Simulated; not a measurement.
Theory: DFT PBE, scalar-relativistic, plane waves, PAW. Cutoff 420 eV, Γ-centred meshes of about 0.25 Å⁻¹ or finer for metals and 0.3 Å⁻¹ for insulators (2π included), Gaussian smearing. No spin polarisation.

Relaxed structures of Na2ZnCu4, with energies over the first row. Coordination counts all near atoms (those within 1.25 times the shortest distance at each site; a plus sign parts nearer from farther groups; a slash parts the counts of unlike sites).

```csv
#,form,sites,V (Å³/atom),coordination,ΔE (meV/atom)
1,P6/mmm,Na 2e; Zn 1b; Cu 4h,21.6,"Na 7+1, Zn 12+2, Cu 7",0
2,P6/mmm,"Na 2c; Zn 1a; Cu 3g, 1b",16.2,"Na 12, Zn 2+6, Cu 8/6+4",47
3,P6/mmm,"Na 2c; Zn 1b; Cu 3g, 1a",16.3,"Na 12, Zn 8, Cu 2+6/6+4",57
4,P6/mmm,"Na 2e; Zn 1b; Cu 2d, 2c",21.2,"Na 7, Zn 6+2, Cu 3/6",94
```

A further structure, relaxed alike:

```
CELL_PARAMETERS angstrom
4.23400 0.00000 0.00000
0.00000 4.23400 0.00000
0.00000 0.00000 6.73210
ATOMIC_POSITIONS crystal
Na 0.50000 0.00000 0.76835
Na 0.00000 0.50000 0.23165
Zn 0.50000 0.50000 0.00000
Cu 0.50000 0.00000 0.28230
Cu 0.00000 0.50000 0.71770
Cu 0.50000 0.50000 0.50000
Cu 0.00000 0.00000 0.50000
```

Question: Place it among the others.

Answer: It is the highest, 179 meV/atom above row 1, with space group P-4m2 (No. 115) and 17.2 Å³/atom. Counting all near atoms, this cell has Na 11, Zn 8, Cu 4+6/12 and row 1 has Na 7+1, Zn 12+2, Cu 7. Na has 2 Zn at 2.63 Å, 4 Cu at 2.78 Å, 4 Cu at 3.01 Å, 1 Cu at 3.27 Å and 1 Cu at 3.46 Å; Zn is surrounded by 4 Na at 2.63 Å, 4 Cu at 2.84 Å and 2 Cu at 3.37 Å; Cu on a site of symmetry 2mm is surrounded by 4 Cu at 2.57 Å, 2 Zn at 2.84 Å, 4 Na at 3.01 Å, 1 Na at 3.27 Å and 1 Na at 3.46 Å; around Cu on a site of symmetry -4m2 lie 4 Cu at 2.57 Å, 4 Na at 2.78 Å, 4 Cu at 2.99 Å and 2 Zn at 3.37 Å; 1 more site not described.

Even the lowest cell shown lies +0.14 eV/atom against the elements' standard structures at this level. For metals, differences of a few meV/atom aren't resolved. Cells relaxed within their symmetry can be saddle points. Some structure types and database cells were kept out of the candidates from the start, so a known form may be missing.

Wall time of the runs, where recorded: PBE cell relaxation (5 runs, 7 atoms), 42 s to 2.9 min each on one thread; PBE phonon run, 13 min on 3 threads. They ran on Arm Neoverse V2. Launch command of the longest: `dft run input.yaml --threads 3 --pin off --max-ram 7680MiB --backend cpu --events-out ev --progress --plain --runs-dir out`. Each time covers all that its run computed. The hosts were shared, so the times are rough. The program was a development build.
